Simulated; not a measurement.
# A defect in a wire: W wire along [110], 4 atoms a period, Ag in place of one W

Wanted: the relaxed defect and the transmission past it, beside the channels of the perfect wire.

Program: an electronic-structure code. Level of theory: DFT PBE, plane waves, PAW; relaxation of a wire's period, in the first sound run; inputs show where later runs differ. Results are calculated unless marked as measured.

## Step 1: The starting structure

The cell holds 4 atoms: 4 W. Cell: a = 8.385 Å, b = 9.042 Å, c = 4.483 Å, α = 90.0°, β = 90.0°, γ = 90.0°. Vacuum lies along a and b. The structure's axis is c.

Coordinates:

```cif
data_structure
_symmetry_space_group_name_H-M 'P 1'
_symmetry_Int_Tables_number 1
_cell_length_a 8.3850
_cell_length_b 9.0420
_cell_length_c 4.4831
_cell_angle_alpha 90.000
_cell_angle_beta 90.000
_cell_angle_gamma 90.000
_cell_volume 339.89
loop_
_atom_site_label
_atom_site_type_symbol
_atom_site_fract_x
_atom_site_fract_y
_atom_site_fract_z
_atom_site_occupancy
W1 W 0.40549 0.37602 0.00000 1
W2 W 0.59451 0.62392 0.00000 1
W3 W 0.40549 0.62392 0.50000 1
W4 W 0.59451 0.37602 0.50000 1
```

## Step 2: The relaxed wire

Band widths follow the bond lengths, so the wire is relaxed first. The atoms and the third cell vector are free; the box across stays fixed as vacuum. A Fermi-Dirac smearing is set since the result may be a metal. The pressure printed is a third of the stress's trace over the whole box, vacuum included; only the stress along the axis is relaxed.

Contents of input.yaml:

```yaml
crystal:
  lattice:
    - [8.385, 0.0, 0.0]
    - [0.0, 9.042, 0.0]
    - [0.0, 0.0, 4.4830569927]
  atoms:
    - { symbol: W, position: [0.405485987, 0.376023004, 0.0] }
    - { symbol: W, position: [0.594514013, 0.62392485, 0.0] }
    - { symbol: W, position: [0.405485987, 0.62392485, 0.5] }
    - { symbol: W, position: [0.594514013, 0.376023004, 0.5] }
kpoints:
  mp_grid: { grid: [1, 1, 18] }
scf:
  occupations: { method: fermi_dirac, width: 0.05 }
hamiltonian:
  xc: pbe
relax:
  cell: { fix: [a, b, alpha, beta, gamma] }
  max_steps: 60
```

The run is started by

```bash
$ dft run input.yaml --threads 4 --pin off --max-ram 16384MiB --backend cpu --events-out ev --progress --plain --runs-dir out
```

Numbers of over 12 decimals in the logs are rounded to 6 here.

The program printed:

```text
Engine: dft, aarch64-unknown-linux-gnu
Pseudopotentials: kind: paw
Pseudopotential: W, paw, valence charge 14, recommended cutoff 420 eV (normal), W.paw
Functional definition: PBE
  parameter kappa = 0.804
  parameter beta = 0.066725
  exchange = pbe_x(kappa = kappa, mu = beta*pi^2/3)
  correlation = pbe_c(beta = beta)
Crystal: 4 atoms, lattice volume = 339.893 Å³
Basis set: ecut = 420 eV, 6625 PW (Γ), exchange–correlation on 120×128×60 points (8 copies of the dense FFT grid, shifted against one another)
Bands: 34, of which v1, the nominal top of the filled ones, is band 28 counted from 1 (27 counted from 0)
Symmetry: 8 space group operations
Space group: Pccm (ITA 49), of the structure as read, at distance tolerance 7.0e-5 Å
k-points: 10 of 18
Non-local potential: W, projectors of the file, l = 0: 3, l = 1: 2, l = 2: 2, l = 3: 1
PAW form: soft (Blöchl's): semilocal exchange-correlation on the pseudo side does not see the compensation charge
PAW one-centre angular grid: W, 590 points (default); XC on 64 Gauss nodes
Initial density: superposition of atomic densities (neutral atoms: chi_scale 0, normalization atom), corrected by the library's trained network
Initial wavefunctions: pseudopotential atomic-orbital guess
Functional: x = pbe(κ = 0.804, μ = 0.219515), c = pbe(β = 0.066725)
SCF iter   1: F=—  HF=-41523.280231 eV  |F-HF|=—  |Δ(HF+E_count)|=         —  Δρ=1.02e-2  dr2=2.18e-1  ethr=1.77e-3  ⟨swp⟩=6.3  Hψ=1350  notcnv=0
preconditioner: auto → LDOS  [metal: Δε(μ)=0.042 eV  Ē_g=2.590 eV  σ=0.050 eV  W_gap=0.20  n_scr=42 (ndim 8)  ℏωp=9.9 eV  f_vac=0.535  D(μ)=6.62/eV (n_scr^D=38)  β→1.0]
SCF iter   2: F=—  HF=-41523.286760 eV  |F-HF|=—  |Δ(HF+E_count)|=   6.53e-3  Δρ=2.47e-3  dr2=2.84e-2  ethr=3.89e-4  ⟨swp⟩=2.2  Hψ=602  notcnv=0
SCF iter   3: F=—  HF=-41523.288651 eV  |F-HF|=—  |Δ(HF+E_count)|=   1.89e-3  Δρ=1.46e-3  dr2=2.40e-2  ethr=5.07e-5  ⟨swp⟩=2.3  Hψ=619  notcnv=0
SCF iter   4: F=—  HF=-41523.285456 eV  |F-HF|=—  |Δ(HF+E_count)|=   3.20e-3  Δρ=2.74e-4  dr2=1.13e-3  ethr=4.28e-5  ⟨swp⟩=2.0  Hψ=513  notcnv=0
SCF iter   5: F=—  HF=-41523.285569 eV  |F-HF|=—  |Δ(HF+E_count)|=   1.12e-4  Δρ=1.31e-4  dr2=1.73e-4  ethr=2.02e-6  ⟨swp⟩=2.0  Hψ=464  notcnv=0
SCF iter   6: F=—  HF=-41523.285555 eV  |F-HF|=—  |Δ(HF+E_count)|=   1.33e-5  Δρ=4.24e-5  dr2=1.08e-5  ethr=3.08e-7  ⟨swp⟩=2.3  Hψ=596  notcnv=0
SCF iter   7: F=—  HF=-41523.285556 eV  |F-HF|=—  |Δ(HF+E_count)|=   8.81e-7  Δρ=1.86e-5  dr2=2.08e-6  ethr=1.93e-8  ⟨swp⟩=2.1  Hψ=585  notcnv=0
SCF iter   8: F=-41523.285557 eV  HF=-41523.285557 eV  |F-HF|=4.27e-8  |Δ(HF+E_count)|=   4.24e-7  Δρ=3.78e-6  dr2=6.56e-8  ethr=1.79e-10  ⟨swp⟩=3.7  Hψ=1493  notcnv=0
SCF 1 converged in 8 iterations: F = -41523.285557 eV  dr2 = 6.56e-8
  greatest PAW one-centre occupation: 1.000 electrons in one spin orbital (limit 2), on the W atom at site 3 (counted from 0), in its partial waves of l = 0
relax step   1: F+E_penalty+E_count = -41523.28555661 eV  Δ(F+E_penalty+E_count) = +0.000e0 eV  max|allowed force component| = 4.124e0 eV/Å  Δτ_max = 0.0000 Å  P = -8.190 GPa  Ω = 339.893 Å³  fix = [a, b, alpha, beta, gamma]  reactions: a -6.072, b -6.281 GPa  (8 SCF iters, dr2 threshold 1.00e-7 eV, accepted)
Crystal: 4 atoms, lattice volume = 332.242 Å³
Basis set: ecut = 420 eV, 6489 PW (Γ), exchange–correlation on 120×128×60 points (8 copies of the dense FFT grid, shifted against one another)
Initial density: handed on by an earlier stage of this run
Initial wavefunctions: those handed on with the density
SCF iter   1: F=—  HF=-41526.116903 eV  |F-HF|=—  |Δ(HF+E_count)|=         —  Δρ=1.88e-2  dr2=1.81e0  ethr=3.10e-3  ⟨swp⟩=10.3  Hψ=1740  notcnv=0
preconditioner: auto → LDOS  [metal: Δε(μ)=0.024 eV  Ē_g=3.466 eV  σ=0.050 eV  W_gap=0.12  n_scr=42 (ndim 8)  ℏωp=10.0 eV  f_vac=0.581  D(μ)=10.37/eV (n_scr^D=78)  β→1.0]
SCF iter   2: F=—  HF=-41526.055811 eV  |F-HF|=—  |Δ(HF+E_count)|=   6.11e-2  Δρ=1.22e-2  dr2=1.55e0  ethr=3.10e-3  ⟨swp⟩=4.5  Hψ=900  notcnv=0
SCF iter   3: F=—  HF=-41525.768689 eV  |F-HF|=—  |Δ(HF+E_count)|=   2.87e-1  Δρ=2.18e-3  dr2=3.31e-2  ethr=2.77e-3  ⟨swp⟩=3.1  Hψ=678  notcnv=0
SCF iter   4: F=—  HF=-41525.764935 eV  |F-HF|=—  |Δ(HF+E_count)|=   3.75e-3  Δρ=6.12e-4  dr2=2.43e-3  ethr=5.91e-5  ⟨swp⟩=2.4  Hψ=626  notcnv=0
SCF iter   5: F=—  HF=-41525.765757 eV  |F-HF|=—  |Δ(HF+E_count)|=   8.21e-4  Δρ=2.45e-4  dr2=4.69e-4  ethr=4.34e-6  ⟨swp⟩=2.0  Hψ=497  notcnv=0
SCF iter   6: F=—  HF=-41525.765819 eV  |F-HF|=—  |Δ(HF+E_count)|=   6.25e-5  Δρ=1.05e-4  dr2=7.82e-5  ethr=8.38e-7  ⟨swp⟩=2.1  Hψ=499  notcnv=0
SCF iter   7: F=—  HF=-41525.765818 eV  |F-HF|=—  |Δ(HF+E_count)|=   1.14e-6  Δρ=2.39e-5  dr2=2.79e-6  ethr=1.40e-7  ⟨swp⟩=2.1  Hψ=476  notcnv=0
SCF iter   8: F=-41525.765820 eV  HF=-41525.765820 eV  |F-HF|=1.90e-7  |Δ(HF+E_count)|=   1.74e-6  Δρ=6.20e-6  dr2=2.44e-7  ethr=7.14e-10  ⟨swp⟩=6.0  Hψ=1371  notcnv=0
SCF 2 converged in 8 iterations: F = -41525.765820 eV  dr2 = 2.44e-7
relax step   2: F+E_penalty+E_count = -41525.76581985 eV  Δ(F+E_penalty+E_count) = -2.480e0 eV  max|allowed force component| = 1.602e0 eV/Å  Δτ_max = 0.1950 Å  P = -0.526 GPa  Ω = 332.242 Å³  energy of the carried Pulay correction = +4.442e-4 eV  fix = [a, b, alpha, beta, gamma]  reactions: a +1.937, b -1.388 GPa  (8 SCF iters, dr2 threshold 4.00e-7 eV, accepted)
Crystal: 4 atoms, lattice volume = 315.669 Å³
Basis set: ecut = 420 eV, 6143 PW (Γ), exchange–correlation on 120×128×60 points (8 copies of the dense FFT grid, shifted against one another)
iter 1 solved again at ethr=9.52e-4 eV; its pass at ethr=3.10e-3 eV (dr2=5.33e-1 eV) is discarded
SCF iter   1: F=—  HF=-41526.607321 eV  |F-HF|=—  |Δ(HF+E_count)|=         —  Δρ=1.22e-2  dr2=5.43e-1  ethr=9.52e-4  ⟨swp⟩=1.0  Hψ=2170  notcnv=0
preconditioner: auto → LDOS  [metal: Δε(μ)=0.005 eV  Ē_g=3.563 eV  σ=0.050 eV  W_gap=0.02  n_scr=42 (ndim 8)  ℏωp=10.2 eV  f_vac=0.570  D(μ)=8.25/eV (n_scr^D=52)  β→1.0]
SCF iter   2: F=—  HF=-41526.599618 eV  |F-HF|=—  |Δ(HF+E_count)|=   7.70e-3  Δρ=6.76e-3  dr2=4.47e-1  ethr=9.52e-4  ⟨swp⟩=3.3  Hψ=762  notcnv=0
SCF iter   3: F=—  HF=-41526.523261 eV  |F-HF|=—  |Δ(HF+E_count)|=   7.64e-2  Δρ=1.66e-3  dr2=1.84e-2  ethr=7.99e-4  ⟨swp⟩=2.4  Hψ=589  notcnv=0
SCF iter   4: F=—  HF=-41526.520775 eV  |F-HF|=—  |Δ(HF+E_count)|=   2.49e-3  Δρ=3.62e-4  dr2=4.50e-4  ethr=3.29e-5  ⟨swp⟩=2.3  Hψ=568  notcnv=0
SCF iter   5: F=—  HF=-41526.520951 eV  |F-HF|=—  |Δ(HF+E_count)|=   1.76e-4  Δρ=1.00e-4  dr2=6.87e-5  ethr=8.03e-7  ⟨swp⟩=2.1  Hψ=533  notcnv=0
SCF iter   6: F=—  HF=-41526.520997 eV  |F-HF|=—  |Δ(HF+E_count)|=   4.58e-5  Δρ=4.02e-5  dr2=9.40e-6  ethr=1.23e-7  ⟨swp⟩=2.8  Hψ=644  notcnv=0
SCF iter   7: F=—  HF=-41526.520996 eV  |F-HF|=—  |Δ(HF+E_count)|=   1.02e-6  Δρ=1.19e-5  dr2=8.03e-7  ethr=1.68e-8  ⟨swp⟩=2.0  Hψ=576  notcnv=0
SCF iter   8: F=-41526.520997 eV  HF=-41526.520997 eV  |F-HF|=5.70e-8  |Δ(HF+E_count)|=   6.98e-7  Δρ=3.43e-6  dr2=6.12e-8  ethr=7.14e-10  ⟨swp⟩=5.2  Hψ=1235  notcnv=0
SCF 3 converged in 8 iterations: F = -41526.520997 eV  dr2 = 6.12e-8
relax step   3: F+E_penalty+E_count = -41526.52099676 eV  Δ(F+E_penalty+E_count) = -7.552e-1 eV  max|allowed force component| = 7.444e-1 eV/Å  Δτ_max = 0.1208 Å  P = +0.096 GPa  Ω = 315.669 Å³  energy of the carried Pulay correction = +1.467e-3 eV  fix = [a, b, alpha, beta, gamma]  reactions: a +1.273, b -0.801 GPa  (8 SCF iters, dr2 threshold 4.00e-7 eV, accepted)
[... from here on, the SCF cycles and remarks between the steps are left out ...]
relax step   4: F+E_penalty+E_count = -41526.71444831 eV  Δ(F+E_penalty+E_count) = -1.935e-1 eV  max|allowed force component| = 6.978e-1 eV/Å  Δτ_max = 0.1072 Å  P = +1.627 GPa  Ω = 307.327 Å³  energy of the carried Pulay correction = +2.017e-3 eV  fix = [a, b, alpha, beta, gamma]  reactions: a +1.386, b +0.510 GPa  (8 SCF iters, dr2 threshold 4.00e-7 eV, accepted)
relax step   5: F+E_penalty+E_count = -41526.80861278 eV  Δ(F+E_penalty+E_count) = -9.416e-2 eV  max|allowed force component| = 2.076e-1 eV/Å  Δτ_max = 0.0390 Å  P = +0.400 GPa  Ω = 312.189 Å³  energy of the carried Pulay correction = +1.694e-3 eV  fix = [a, b, alpha, beta, gamma]  reactions: a -0.195, b -0.010 GPa  (7 SCF iters, dr2 threshold 4.00e-7 eV, accepted)
relax step   6: F+E_penalty+E_count = -41526.86143143 eV  Δ(F+E_penalty+E_count) = -5.282e-2 eV  max|allowed force component| = 3.198e-1 eV/Å  Δτ_max = 0.0301 Å  P = +0.314 GPa  Ω = 323.040 Å³  energy of the carried Pulay correction = +1.002e-3 eV  fix = [a, b, alpha, beta, gamma]  reactions: a +0.152, b +0.662 GPa  (7 SCF iters, dr2 threshold 4.00e-7 eV, accepted)
relax step   7: F+E_penalty+E_count = -41526.85453507 eV  Δ(F+E_penalty+E_count) = +6.896e-3 eV  max|allowed force component| = 4.612e-1 eV/Å  Δτ_max = 0.0372 Å  P = -0.474 GPa  Ω = 324.753 Å³  energy of the carried Pulay correction = +8.958e-4 eV  fix = [a, b, alpha, beta, gamma]  (7 SCF iters, dr2 threshold 4.00e-7 eV, rejected (line search))
relax step   8: F+E_penalty+E_count = -41526.87189638 eV  Δ(F+E_penalty+E_count) = -1.046e-2 eV  max|allowed force component| = 1.720e-2 eV/Å  Δτ_max = 0.0186 Å  P = +0.138 GPa  Ω = 321.999 Å³  energy of the carried Pulay correction = +1.066e-3 eV  fix = [a, b, alpha, beta, gamma]  reactions: a +0.168, b +0.142 GPa  (9 SCF iters, accepted)
relax step   9: F+E_penalty+E_count = -41526.87206234 eV  Δ(F+E_penalty+E_count) = -1.660e-4 eV  max|allowed force component| = 1.131e-2 eV/Å  Δτ_max = 0.0016 Å  P = +0.084 GPa  Ω = 322.906 Å³  energy of the carried Pulay correction = +1.010e-3 eV  fix = [a, b, alpha, beta, gamma]  reactions: a +0.180, b +0.140 GPa  (6 SCF iters, dr2 threshold 2.80e-8 eV, accepted)
relax step  10: F+E_penalty+E_count = -41526.87212857 eV  Δ(F+E_penalty+E_count) = -6.623e-5 eV  max|allowed force component| = 1.162e-3 eV/Å  Δτ_max = 0.0002 Å  P = +0.117 GPa  Ω = 322.648 Å³  energy of the carried Pulay correction = +1.026e-3 eV  fix = [a, b, alpha, beta, gamma]  reactions: a +0.196, b +0.156 GPa  (5 SCF iters, dr2 threshold 1.13e-8 eV, accepted)
Initial wavefunctions: pseudopotential atomic-orbital guess (no wavefunctions were taken with the density)
iter 1 solved again at ethr=1.68e-7 eV; its pass at ethr=3.10e-3 eV (dr2=9.39e-5 eV) is discarded
SCF iter   1: F=—  HF=-41526.871032 eV  |F-HF|=—  |Δ(HF+E_count)|=         —  Δρ=6.70e-5  dr2=1.94e-6  ethr=1.68e-7  ⟨swp⟩=4.1  Hψ=2452  notcnv=0
preconditioner: auto → LDOS  [metal: Δε(μ)=0.071 eV  Ē_g=3.650 eV  σ=0.050 eV  W_gap=0.32  n_scr=42 (ndim 8)  ℏωp=10.1 eV  f_vac=0.568  D(μ)=4.08/eV (n_scr^D=14)  β→1.0]
SCF iter   2: F=—  HF=-41526.871018 eV  |F-HF|=—  |Δ(HF+E_count)|=   1.42e-5  Δρ=6.72e-6  dr2=6.37e-8  ethr=3.46e-9  ⟨swp⟩=2.3  Hψ=637  notcnv=0
SCF iter   3: F=—  HF=-41526.871018 eV  |F-HF|=—  |Δ(HF+E_count)|=   2.03e-8  Δρ=1.90e-6  dr2=1.59e-8  ethr=1.14e-10  ⟨swp⟩=2.3  Hψ=650  notcnv=0
SCF iter   4: F=—  HF=-41526.871018 eV  |F-HF|=—  |Δ(HF+E_count)|=   4.47e-9  Δρ=3.18e-7  dr2=4.64e-10  ethr=2.84e-11  ⟨swp⟩=3.0  Hψ=752  notcnv=0
SCF iter   5: F=—  HF=-41526.871018 eV  |F-HF|=—  |Δ(HF+E_count)|=  2.18e-11  Δρ=1.95e-7  dr2=4.65e-10  ethr=1.00e-12  ⟨swp⟩=6.1  Hψ=1461  notcnv=0
SCF iter   6: F=-41526.871018 eV  HF=-41526.871018 eV  |F-HF|=2.18e-11  |Δ(HF+E_count)|=  1.02e-10  Δρ=4.77e-8  dr2=1.73e-11  ethr=1.00e-12  ⟨swp⟩=4.0  Hψ=1445  notcnv=0
SCF 11 converged in 6 iterations: F = -41526.871018 eV  dr2 = 1.73e-11
relax step  11: F+E_penalty+E_count = -41526.87101822 eV  Δ(F+E_penalty+E_count) = +1.110e-3 eV  max|allowed force component| = 7.485e-4 eV/Å  Δτ_max = 0.0000 Å  P = +0.119 GPa  Ω = 322.648 Å³  fix = [a, b, alpha, beta, gamma]  reactions: a +0.199, b +0.159 GPa  stress off target by 2.03e-3 GPa on what of the cell is left free  SCF on the basis re-selected at this cell (its energy is not comparable with the rows above)  (6 SCF iters)
basis re-selected at this cell: Δ(F+E_penalty+E_count) = +1.110e-3 eV, ΔP = +0.002 GPa vs the last step (what re-selecting the basis moved, of the pressure what is left beyond the Pulay correction that the steps carried, after the strain that the cell walked since its last selection, with what the two solves' SCF thresholds leave and, on support functions, any second-order correction that the steps lacked; it is no m [...]
SCF converged after 6 iterations
Free energy (F): -41526.871018 eV
Harris-Foulkes:  -41526.871018 eV  (|F-HF|=2.18e-11)
Internal energy: -41526.836213 eV  (E = F + TS)
E sigma→0 (E₀):  -41526.853616 eV
Entropy (-TS):   -0.034805 eV (-8.701 meV/atom)
Fermi energy:    1.808005 eV
--- Per-component energies (eV) ---
  E_band       = -1481.308700
  E_kinetic    = 1786.474262
  E_local      = -14465.246764  (includes V_loc(G=0)·N_el)
  E_nonlocal   = 18.816751
  E_hartree    = 6308.970606
  E_xc         = -1054.257214
  E_vxc        = -937.166133  (∫ρ·V_xc dr)
  E_paw        = -34252.860655  (= ΣΔE_a)
  E_vpaw       = -502.127278  (= ΣTr[D̂ρ^β])
  E_aug_tail   = -0.000239  (compensation charges beyond the density's cutoff)
  E_ewald      = 131.267039
  E_smearing   = -0.034805  (= −TS)
  E_closure    = -0.000000  (closes the sum)
  Σ components = -41526.871018   (vs F -41526.871018, Δ=0.00e0)
--- Forces (eV/Å), atoms counted from 1 ---
  atom   1  W      0.00018940     0.00074848     0.00000000
  atom   2  W     -0.00018940    -0.00074848     0.00000000
  atom   3  W      0.00018940    -0.00074848     0.00000000
  atom   4  W     -0.00018940     0.00074848     0.00000000
  max |Σ_I F_I| component: 1.08e-19 eV/Å
--- Stress (GPa, compression-positive) ---
        0.198937       0.000000       0.000000
        0.000000       0.158876       0.000000
        0.000000       0.000000      -0.002031
  P = ⅓ Tr σ = 0.1186 GPa (1.186 kbar)
--- Relaxed structure (10 steps of the walk, 9 accepted, 1 SCFs on fresh bases) ---
  F+E_penalty+E_count = -41526.87101822 eV   max|allowed force component| = 7.485e-4 eV/Å   (the final SCF, on the basis selected at the relaxed cell)
  cell:  # Å, volume = 322.6482 Å³
    - [8.385, 0.0, 0.0]
    - [0.0, 9.042, 0.0]
    - [0.0, 0.0, 4.255608]
  atoms:
    - { symbol: W, position: [0.403011, 0.409897, 0.0] }
    - { symbol: W, position: [0.596989, 0.590051, 0.0] }
    - { symbol: W, position: [0.403011, 0.590051, 0.500000] }
    - { symbol: W, position: [0.596989, 0.409897, 0.500000] }
```

The job ended after 20 s (4 threads of Arm Neoverse V1, shared host; peak memory 0.65 GiB).

Step by step:

| step | energy less that of the first step (eV) | largest force component (eV/Å) | pressure (GPa) | volume (Å³) |
| --- | --- | --- | --- | --- |
| 1 | 0.0000 | 4.1240 | -8.19 | 339.89 |
| 2 | -2.4803 | 1.6020 | -0.53 | 332.24 |
| 3 | -3.2354 | 0.7444 | 0.10 | 315.67 |
| 4 | -3.4289 | 0.6978 | 1.63 | 307.33 |
| 5 | -3.5231 | 0.2076 | 0.40 | 312.19 |
| 6 | -3.5759 | 0.3198 | 0.31 | 323.04 |
| 7 | -3.5690 | 0.4612 | -0.47 | 324.75 |
| 8 | -3.5863 | 0.0172 | 0.14 | 322.00 |
| 9 | -3.5865 | 0.0113 | 0.08 | 322.91 |
| 10 | -3.5866 | 0.0012 | 0.12 | 322.65 |
| 11* | -3.5855 | 0.0007 | 0.12 | 322.65 |

Relaxation steps marked * repeat the geometry before them on a plane-wave basis chosen anew for their cell, so energy and pressure can jump there. Relaxation step 7 was tried and not accepted.

The run keeps the 8 symmetry operations that it works with, so distortions that break them were not tested.

| cell as run | before | after | change |
| --- | --- | --- | --- |
| c (Å) | 4.483 | 4.256 | -5.1 % |

The atoms that moved most (Å, along periodic axes as changes of fractional coordinates times the final cell, across vacuum about the mean position):

| atom | dx | dy | dz | length |
| --- | --- | --- | --- | --- |
| W1 | -0.021 | 0.306 | 0.000 | 0.307 |
| W2 | 0.021 | -0.306 | 0.000 | 0.307 |
| W3 | -0.021 | -0.306 | 0.000 | 0.307 |
| W4 | 0.021 | 0.306 | 0.000 | 0.307 |

This step gave:

| Property | Result |
| --- | --- |
| energy at zero smearing | -41526.8536 eV |
| cell length along the wire | 4.256 Å |

The cell's length comes to 4.256 Å with spin left out.

(Continued in part 2 of 3.)

[Logs are printed without paths, hosts, clocks, repeated set-up lines and the standing remarks that a program may print on its own settings, such as how far it seeks lower states.]

[Hosts, paths, dates, database ids (printed as entryN), source tags and the programs' standing remarks are cut or masked in the printed files.]
